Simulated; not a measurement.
Notes on FeAs

```
CELL_PARAMETERS angstrom
0.00000 2.58772 2.58772
2.58772 0.00000 2.58772
2.58772 2.58772 0.00000
ATOMIC_POSITIONS crystal
Fe 0.00000 0.00000 0.00000
As 0.50000 0.50000 0.50000
```

The numbers come from plane-wave PAW DFT: PBE, collinear spin, 420 eV, 6×6×6 Γ-centred k points, gaussian occupations (width 0.0384 eV). Nothing was relaxed.

Magnetic state (reached from a saved solution, and it need not be the lowest): Fe1 up.

- Contacts: Fe–As at 2.59 Å: least valence density 0.33 e/Å³ and ELF 0.40 there. Both are smooth PAW fields, read partly inside the augmentation spheres.
- Formation energy: 0.28 eV an atom against the elements' usual phases (free molecules for gases, crystals otherwise, with no correction for O₂ or N₂), so at this geometry it isn't bound against them. Relaxing would lower it.
- At the Fermi level: It is a metal, with about 3.7 states/eV a cell as the mean within 0.25 eV of the Fermi level, mostly Fe d (83 %).
- Charges: Bader charges in e: Fe +0.59, As -0.59. In the mean Fe gives up most and As takes most.

Origin: a known structure type with other elements, at an estimated volume, so it need not be a known compound. Caveats: the k mesh is coarse if the cell is a metal.

Cost: the run behind this (2 atoms in its input) took 25 s of wall time on one thread (processor not recorded). The program was a development build.
